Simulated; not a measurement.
# TiS (P-6m2): a series of runs

Aim: see how the results for TiS move with the level of theory and the settings. Levels: LDA+U, r2SCAN+U. Tasks: single point.

All numbers are computed with an electronic-structure code; they aren't measurements. Logs are shortened: lines on timing, memory, paths and dates and some standing lists are left out, and cuts for length are marked.

## (1) The cell of the first run

The structure is hexagonal, space group P-6m2 (No. 187). The conventional cell has a = 3.609 Å, b = 3.609 Å, c = 3.522 Å, α = 90.00°, β = 90.00°, γ = 120.00°. Around Ti (site symmetry -6m2) lie 6 S at 2.73 Å. S (site symmetry -6m2) has 6 Ti at 2.73 Å as nearest neighbours.

The cell comes from a database or a generator and needn't be the stable form of this composition.

## (2) Single point, LDA+U, collinear spin, ferrimagnetic start (another cell of the same crystal, with 4 atoms)

Contents of input.yaml:

```yaml
crystal:
  lattice:
    - [-1.80432888, 3.1251893, 3.52187119]
    - [3.60865777, 0.0, 3.52187119]
    - [1.80432889, 3.1251893, 0.0]
  atoms:
    - { symbol: Ti, position: [0.0, 0.0, 0.0], spin: 1.0 }
    - { symbol: Ti, position: [0.5, 0.5, 0.5], spin: -0.5 }
    - { symbol: S, position: [0.0833333333, 0.4166666667, 0.25] }
    - { symbol: S, position: [0.5833333333, 0.9166666667, 0.75] }
hamiltonian:
  xc: lda
  pseudopotentials: { kind: paw }
  hubbard: { sites: [{ species: Ti, l: d, u_eff: 3.0 }] }
magnetization:
  spin_polarized: true
kpoints:
  mp_grid: { grid: [6, 6, 6] }
scf:
  occupations: { method: gaussian, width: 0.05 }
output:
  forces: true
  stress: true
  eigenvalues: true
```

Potentials or basis: built-in PAW.

Started as:

```
$ dft run input.yaml --threads 2 --pin off --max-ram 5632MiB --backend cpu --events-out ev --progress --plain --runs-dir out
```

Log:

```text
Warning: RAYON_NUM_THREADS=2 ignored (pool sized by the plan → 2); use --threads N
Ti: projections on atomic orbitals take those of the free atom [Ne] 3s2 3p6 3d2 4s2, of charge +0.00 (hamiltonian.pseudopotentials.projection_atoms); the dataset's partial waves leave at most 4.1e-7 of an orbital's norm unspanned inside its sphere
S: projections on atomic orbitals take those of the free atom [Ne] 3s2 3p4, of charge +0.00 (hamiltonian.pseudopotentials.projection_atoms); the dataset's partial waves leave at most 1.6e-7 of an orbital's norm unspanned inside its sphere
Engine: dft, x86_64-unknown-linux-gnu
Pseudopotentials: kind: paw
Pseudopotential: Ti, paw, valence charge 12, recommended cutoff 420 eV (normal), Ti.paw
Pseudopotential: S, paw, valence charge 6, recommended cutoff 420 eV (normal), S.paw
Functional definition: SPW92
  exchange = slater_x
  correlation = pw_c
Crystal: 4 atoms, lattice volume = 79.437 Å³
Basis set: ecut = 420 eV, 1535 PW (Γ)
Bands: 23, of which v1, the nominal top of the filled ones, is band 18 counted from 1 (17 counted from 0)
Symmetry: 4 space group operations
Space group: Imm2 (ITA 44), of the structure as read, at distance tolerance 4.3e-5 Å
Magnetic group: BNS 44.229 (UNI 327), of the structure as read, at distance tolerance 4.3e-5 Å
k-points: 46 of 216 (time reversal used)
Non-local potential: Ti, projectors of the file, l = 0: 3, l = 1: 2, l = 2: 3, l = 3: 1
Non-local potential: S, projectors of the file, l = 0: 2, l = 1: 2, l = 2: 2
PAW form: soft (Blöchl's): semilocal exchange-correlation on the pseudo side does not see the compensation charge
PAW frozen core: Ti, regenerated for the run's functional, and the local potential with it (the file was generated under x = pbe(κ = 0.804, μ = 0.2195149727645171), c = pbe(β = 0.06672455060314922))
PAW frozen core: S, regenerated for the run's functional, and the local potential with it (the file was generated under x = pbe(κ = 0.804, μ = 0.2195149727645171), c = pbe(β = 0.06672455060314922))
PAW one-centre angular grid: Ti, 590 points (default); XC on 64 Gauss nodes
PAW one-centre angular grid: S, 110 points (default); XC on 64 Gauss nodes
Initial density: superposition of atomic densities (chi_scale 0.1, normalization cell, long waves kept (reshape's long-wave potential 0.00 eV rms))
Starting moments: Σ|m| = 1.5 μB on 2 of 4 sites
Initial wavefunctions: pseudopotential atomic-orbital guess
Functional: x = slater, c = lda
iter 1 solved again at ethr=2.15e-3 eV; its pass at ethr=3.10e-3 eV (dr2=7.73e-1 eV) is discarded
SCF iter   1: F=—  HF=-6637.735966 eV  |F-HF|=—  |Δ(HF+E_count)|=         —  Δρ=1.86e-2 (↑1.86e-2 ↓1.78e-2)  dr2=7.73e-1  dr2_m=7.81e-2  M=0.290 μB ∫|m|=2.045 μB  β_m=1.00  ethr=2.15e-3  ⟨swp⟩=1.0  Hψ=11140  notcnv=0
preconditioner: auto → Kerker (q_TF=auto, 2.391 Å⁻¹)  [metal: Δε(μ)=0.021 eV  Ē_g=6.025 eV  σ=0.050 eV  W_gap=0.23  n_scr=16 (ndim 8)  ℏωp=18.6 eV  f_vac=0.000  D(μ)=2.35/eV (n_scr^D=16)]
spin=Collinear: Kerker preconditioning applied to the charge; magnetization (m = ρ↑ − ρ↓) channel mixes plain (no charge-response kernel on spin).
SCF iter   2: F=—  HF=-6637.991705 eV  |F-HF|=—  |Δ(HF+E_count)|=   2.56e-1  Δρ=1.64e-2 (↑1.14e-2 ↓1.64e-2)  dr2=3.56e-1  dr2_m=5.09e-2  M=0.109 μB ∫|m|=2.436 μB  β_m=1.00  ethr=2.15e-3  ⟨swp⟩=2.2  Hψ=3041  notcnv=0  defer=3
SCF iter   3: F=—  HF=-6638.194624 eV  |F-HF|=—  |Δ(HF+E_count)|=   2.03e-1  Δρ=1.19e-2 (↑1.19e-2 ↓1.07e-2)  dr2=1.77e-1  dr2_m=3.21e-2  M=0.091 μB ∫|m|=2.758 μB  β_m=1.00  ethr=9.90e-4  ⟨swp⟩=2.2  Hψ=2928  notcnv=0  defer=8
SCF iter   4: F=—  HF=-6638.355011 eV  |F-HF|=—  |Δ(HF+E_count)|=   1.60e-1  Δρ=5.99e-3 (↑5.99e-3 ↓4.65e-3)  dr2=4.44e-2  dr2_m=7.70e-3  M=0.047 μB ∫|m|=2.911 μB  β_m=1.00  ethr=4.93e-4  ⟨swp⟩=3.1  Hψ=3898  notcnv=0  defer=28
SCF iter   5: F=—  HF=-6638.513686 eV  |F-HF|=—  |Δ(HF+E_count)|=   1.59e-1  Δρ=7.86e-3 (↑5.48e-3 ↓7.86e-3)  dr2=5.16e-2  dr2_m=1.77e-2  M=0.013 μB ∫|m|=3.129 μB  β_m=1.00  ethr=1.23e-4  ⟨swp⟩=2.9  Hψ=3984  notcnv=0  defer=71
SCF iter   6: F=—  HF=-6638.626243 eV  |F-HF|=—  |Δ(HF+E_count)|=   1.13e-1  Δρ=4.99e-3 (↑3.38e-3 ↓4.99e-3)  dr2=3.33e-2  dr2_m=5.43e-3  M=0.009 μB ∫|m|=3.252 μB  β_m=1.00  ethr=1.23e-4  ⟨swp⟩=2.0  Hψ=2869  notcnv=0  defer=78
SCF iter   7: F=—  HF=-6638.704097 eV  |F-HF|=—  |Δ(HF+E_count)|=   7.79e-2  Δρ=1.44e-3 (↑1.44e-3 ↓1.19e-3)  dr2=2.34e-3  dr2_m=7.23e-4  M=0.012 μB ∫|m|=3.304 μB  β_m=1.00  ethr=9.25e-5  ⟨swp⟩=2.5  Hψ=3949  notcnv=0  defer=78
SCF iter   8: F=—  HF=-6638.761451 eV  |F-HF|=—  |Δ(HF+E_count)|=   5.74e-2  Δρ=1.44e-3 (↑1.44e-3 ↓1.12e-3)  dr2=1.16e-3  dr2_m=9.77e-4  M=0.010 μB ∫|m|=3.360 μB  β_m=1.00  ethr=6.51e-6  ⟨swp⟩=2.3  Hψ=3565  notcnv=0  defer=78
SCF iter   9: F=—  HF=-6638.797589 eV  |F-HF|=—  |Δ(HF+E_count)|=   3.61e-2  Δρ=8.97e-4 (↑8.64e-4 ↓8.97e-4)  dr2=3.29e-4  dr2_m=4.64e-4  M=0.006 μB ∫|m|=3.396 μB  β_m=1.00  ethr=3.23e-6  ⟨swp⟩=2.0  Hψ=3923  notcnv=0  defer=76
SCF iter  10: F=—  HF=-6638.821715 eV  |F-HF|=—  |Δ(HF+E_count)|=   2.41e-2  Δρ=1.05e-3 (↑8.74e-4 ↓1.05e-3)  dr2=4.60e-4  dr2_m=5.14e-4  M=0.005 μB ∫|m|=3.430 μB  β_m=0.30  ethr=9.15e-7  ⟨swp⟩=2.0  Hψ=3488  notcnv=0  defer=77
Mixer restart at iter 10: flushing history
spin-set hold released at iteration 10 (site moments contracting): the magnetisation degrees of freedom join the quasi-Newton model from the next iteration; the mixer history was flushed
SCF iter  11: F=—  HF=-6638.838655 eV  |F-HF|=—  |Δ(HF+E_count)|=   1.69e-2  Δρ=1.52e-3 (↑1.35e-3 ↓1.52e-3)  dr2=1.08e-3  dr2_m=1.07e-3  M=0.004 μB ∫|m|=3.452 μB  β_m=0.47  ethr=9.15e-7  ⟨swp⟩=2.0  Hψ=2754  notcnv=0  defer=77
[... 102 lines left out ...]
SCF iter  14: F=-6639.149394 eV  HF=-6639.149394 eV  |F-HF|=8.29e-9  |Δ(HF+E_count)|=   5.82e-7  Δρ=4.60e-6 (↑2.03e-6 ↓4.60e-6)  dr2=1.94e-8  dr2_m=4.05e-9  M=-0.000 μB ∫|m|=3.596 μB  ethr=2.78e-10  ⟨swp⟩=6.7  Hψ=8493  notcnv=0
SCF 3 converged in 14 iterations: F = -6639.149394 eV  dr2 = 1.94e-8
The result is that of the SCF that stage 2 started: 0.32 eV lower in free energy than the state whose close was followed first; 65 iterations were spent on what was left
Symmetry: 2 space group operations
k-points: 68 of 216 (time reversal used)
Initial density: read from a saved state, or passed on in memory by an earlier SCF of this step, an earlier step, the calling program or the single point that the run made first
Initial wavefunctions: those read from a saved state, or passed on in memory by an earlier step or the calling program
iter 1 solved again at ethr=5.39e-11 eV; its pass at ethr=2.78e-6 eV (dr2=1.94e-8 eV) is discarded
SCF iter   1: F=—  HF=-6639.149394 eV  |F-HF|=—  |Δ(HF+E_count)|=         —  Δρ=4.60e-6 (↑2.03e-6 ↓4.60e-6)  dr2=1.94e-8  dr2_m=4.05e-9  M=-0.000 μB ∫|m|=3.596 μB  ethr=5.39e-11  ⟨swp⟩=1.0  Hψ=19202  notcnv=0
preconditioner: auto → none  [insulator: Δε(μ)=0.100 eV  Ē_g=7.022 eV  σ=0.050 eV  W_gap=0.84  n_scr=16 (ndim 8)  ℏωp=18.6 eV  f_vac=0.000  D(μ)=0.08/eV (n_scr^D=0)  ε∞_Penn≈8.0]
SCF iter   2: F=—  HF=-6639.149860 eV  |F-HF|=—  |Δ(HF+E_count)|=   4.66e-4  Δρ=1.71e-4 (↑1.63e-4 ↓1.71e-4)  dr2=9.52e-6  dr2_m=1.43e-5  M=-0.000 μB ∫|m|=3.596 μB  ethr=2.78e-6  ⟨swp⟩=3.8  Hψ=25546  notcnv=0
SCF iter   3: F=—  HF=-6639.211163 eV  |F-HF|=—  |Δ(HF+E_count)|=   6.13e-2  Δρ=6.62e-4 (↑6.62e-4 ↓5.93e-4)  dr2=4.10e-4  dr2_m=1.69e-4  M=0.000 μB ∫|m|=3.596 μB  ethr=1.83e-7  ⟨swp⟩=5.6  Hψ=18586  notcnv=0
SCF iter   4: F=—  HF=-6639.213721 eV  |F-HF|=—  |Δ(HF+E_count)|=   2.56e-3  Δρ=1.93e-4 (↑1.70e-4 ↓1.93e-4)  dr2=7.85e-5  dr2_m=2.85e-6  M=0.000 μB ∫|m|=3.598 μB  ethr=2.13e-6  ⟨swp⟩=5.0  Hψ=18349  notcnv=0
SCF iter   5: F=—  HF=-6639.213694 eV  |F-HF|=—  |Δ(HF+E_count)|=   2.64e-5  Δρ=3.51e-5 (↑3.51e-5 ↓3.09e-5)  dr2=2.29e-6  dr2_m=1.70e-7  M=0.000 μB ∫|m|=3.600 μB  ethr=2.74e-7  ⟨swp⟩=3.0  Hψ=11955  notcnv=0
SCF iter   6: F=—  HF=-6639.213695 eV  |F-HF|=—  |Δ(HF+E_count)|=   1.04e-6  Δρ=7.58e-6 (↑7.58e-6 ↓6.65e-6)  dr2=1.10e-7  dr2_m=1.60e-8  M=0.000 μB ∫|m|=3.600 μB  ethr=8.69e-9  ⟨swp⟩=2.1  Hψ=10219  notcnv=0
SCF iter   7: F=-6639.213696 eV  HF=-6639.213696 eV  |F-HF|=7.01e-9  |Δ(HF+E_count)|=   8.16e-7  Δρ=2.45e-6 (↑2.45e-6 ↓2.11e-6)  dr2=1.21e-8  dr2_m=2.44e-9  M=0.000 μB ∫|m|=3.600 μB  ethr=2.78e-10  ⟨swp⟩=2.0  Hψ=10467  notcnv=0
SCF iter   8: F=-6639.213696 eV  HF=-6639.213696 eV  |F-HF|=7.08e-9  |Δ(HF+E_count)|=  2.55e-11  Δρ=2.46e-6 (↑2.46e-6 ↓2.12e-6)  dr2=1.21e-8  dr2_m=2.44e-9  M=0.000 μB ∫|m|=3.600 μB  ethr=3.35e-11  ⟨swp⟩=1.0  Hψ=10271  notcnv=0
SCF 4 converged in 8 iterations: F = -6639.213696 eV  dr2 = 1.21e-8
iter 1 solved again at ethr=3.38e-11 eV; its pass at ethr=3.10e-3 eV (dr2=1.22e-8 eV) is discarded
SCF iter   1: F=—  HF=-6639.213696 eV  |F-HF|=—  |Δ(HF+E_count)|=         —  Δρ=2.46e-6 (↑2.46e-6 ↓2.12e-6)  dr2=1.22e-8  dr2_m=2.44e-9  M=0.000 μB ∫|m|=3.600 μB  β_m=0.30  ethr=3.38e-11  ⟨swp⟩=1.1  Hψ=15496  notcnv=0
preconditioner: auto → none  [insulator: Δε(μ)=0.999 eV  Ē_g=7.007 eV  σ=0.050 eV  W_gap=1.00  n_scr=16 (ndim 8)  ℏωp=18.6 eV  f_vac=0.000  D(μ)=0.00/eV (n_scr^D=0)  ε∞_Penn≈8.1]
SCF iter   2: F=-6639.213696 eV  HF=-6639.213696 eV  |F-HF|=1.15e-9  |Δ(HF+E_count)|=   2.14e-9  Δρ=1.74e-6 (↑1.74e-6 ↓1.46e-6)  dr2=1.43e-9  dr2_m=1.49e-9  M=0.000 μB ∫|m|=3.600 μB  ethr=3.38e-11  ⟨swp⟩=3.0  Hψ=7395  notcnv=0
SCF 5 converged in 2 iterations: F = -6639.213696 eV  dr2 = 1.43e-9
SCF converged after 2 iterations
Stability not told: the SCF's own minimisation came to no verdict on its close; the lowest value that the minimisation read is 4.9e-2 (residual 1.3e-3): no lower mode is shown, and none is ruled out
Magnetization: 0.0000 μB (18.0000 up, 18.0000 down)
Absolute magnetization: 3.5986 μB (∫|ρ↑−ρ↓|, with the PAW one-centre terms)
Spin contamination: 1.7765 ħ² per cell (⟨S²⟩ above its minimum at these occupations)
Per-site moments (μB) at R_I (Å): [(1.4643098288928913, 1.125278361298515), (-1.4643086433536745, 1.1252783612985149), (1.857810886349432e-7, 1.1252783612985149), (1.8578108861206684e-7, 1.125278361298515)]
Free energy (F): -6639.213696 eV
Harris-Foulkes:  -6639.213696 eV  (|F-HF|=1.15e-9)
Internal energy: -6639.213696 eV  (E = F + TS)
E sigma→0 (E₀):  -6639.213696 eV
Fermi energy:    9.252713 eV
--- Per-component energies (eV) ---
  E_band       = -397.245412
  E_kinetic    = 751.203247
  E_local      = -2255.326265  (includes V_loc(G=0)·N_el)
  E_nonlocal   = 89.290825
  E_hartree    = 895.527180
  E_xc         = -382.318350
  E_vxc        = -414.278305  (∫ρ·V_xc dr)
  E_hubbard    = 2.741292  (on-site DFT+U / exact-exchange correction)
  E_vhub       = -2.528662  (the Hubbard potential's part of the band-sum identity)
  E_paw        = -3137.795003  (= ΣΔE_a)
  E_vpaw       = -356.661028  (= ΣTr[D̂ρ^β])
  E_aug_tail   = 0.000218  (compensation charges beyond the density's cutoff)
  E_ewald      = -2603.495136
  E_core_change = 0.958296  (= ΣΔE_core)
  E_smearing   = -0.000000  (= −TS)
  E_closure    = 0.000000  (closes the sum)
  Σ components = -6639.213696   (vs F -6639.213696, Δ=0.00e0)
--- Forces (eV/Å), atoms counted from 1 ---
  atom   1  Ti     0.08026758     0.14650638     0.00000000
  atom   2  Ti    -0.08670557    -0.14278457     0.00000000
  atom   3  S      0.00321873    -0.00185944    -0.00000413
  atom   4  S      0.00321873    -0.00185944     0.00000413
  max |Σ_I F_I| component: 2.93e-6 eV/Å
--- Stress (GPa, compression-positive) ---
       -9.654786      -0.077211       0.000000
       -0.077221      -9.744098       0.000000
        0.000000       0.000000     -18.125784
  P = ⅓ Tr σ = -12.5082 GPa (-125.082 kbar)
--- Band table (eV; the first three rows and the last of 136) ---
  k-point 0 ↑: bands = ["-48.2499", "-46.8606", "-24.8765", "-24.7696", "-24.7635", "-23.6105", "-23.3980", "-23.3024", "-4.6735", "-3.1475", "4.1413", "4.4957", "6.3216", "6.4000", "6.8807", "6.9654", "7.1873", "8.7542", "10.3646", "10.7165", "11.0601", "11.2146", "11.6094"]
  k-point 1 ↑: bands = ["-48.2493", "-46.8602", "-24.8854", "-24.7684", "-24.7640", "-23.6201", "-23.3972", "-23.3032", "-4.4588", "-3.1425", "4.3005", "4.5662", "5.8180", "5.8954", "6.2397", "6.7571", "7.6307", "8.6924", "10.4081", "10.9686", "11.1381", "11.5945", "11.7451"]
  k-point 2 ↑: bands = ["-48.2481", "-46.8589", "-24.9037", "-24.7660", "-24.7643", "-23.6398", "-23.3954", "-23.3047", "-3.9324", "-3.1777", "4.6377", "4.7747", "4.8383", "5.0076", "5.6284", "6.3812", "7.9575", "8.5980", "10.4422", "10.8057", "11.2189", "11.7231", "11.9822"]
  k-point 67 ↓: bands = ["-48.2479", "-46.8626", "-24.8771", "-24.7726", "-24.7654", "-23.6110", "-23.4006", "-23.3042", "-3.8134", "-3.6449", "2.7693", "3.3309", "6.6551", "6.6563", "7.3953", "7.3996", "7.4387", "8.3905", "10.1207", "10.7925", "10.9378", "11.4124", "11.7489"]
Occupation matrices written to <dir>
```

Wall time 4.9 min (2 threads of Intel Xeon Platinum 8175M at 2.50GHz (Skylake/Cascade Lake), shared host); peak memory 0.86 GiB.

What came out:

| Property | Result |
| --- | --- |
| Free energy | -6639.2137 eV |
| Pressure | -12.5 GPa |
| Largest force | 0.167 eV/Å |
| Band gap on the k mesh | 1.00 eV |
| Net moment | 0.00 μB per cell |
| Absolute moment | 3.60 μB per cell |
| Site moments | Ti +1.46, -1.46; S +0.00 μB |

Forces on the atoms (eV/Å):
```
Ti   0.080  0.147  0.000
Ti  -0.087 -0.143  0.000
S    0.003 -0.002  0.000
S    0.003 -0.002  0.000
```

Eigenvalues of the final occupation matrices:
```tsv
site	spin	trace	eigenvalues
site 1	1	2.23	0.10 0.15 0.16 0.90 0.92
site 1	2	0.44	0.06 0.07 0.08 0.11 0.12
site 2	1	0.44	0.07 0.07 0.08 0.11 0.12
site 2	2	2.23	0.10 0.15 0.16 0.90 0.92
```

Caveat: the magnetic or orbital state may not be the lowest; the PAW data sets come from PBE, with cores solved anew for the run's functional, which leaves a small shift of forces and pressure. The state reached can hang on the start; a lower one may exist.

(Continued in part 2 of 2.)
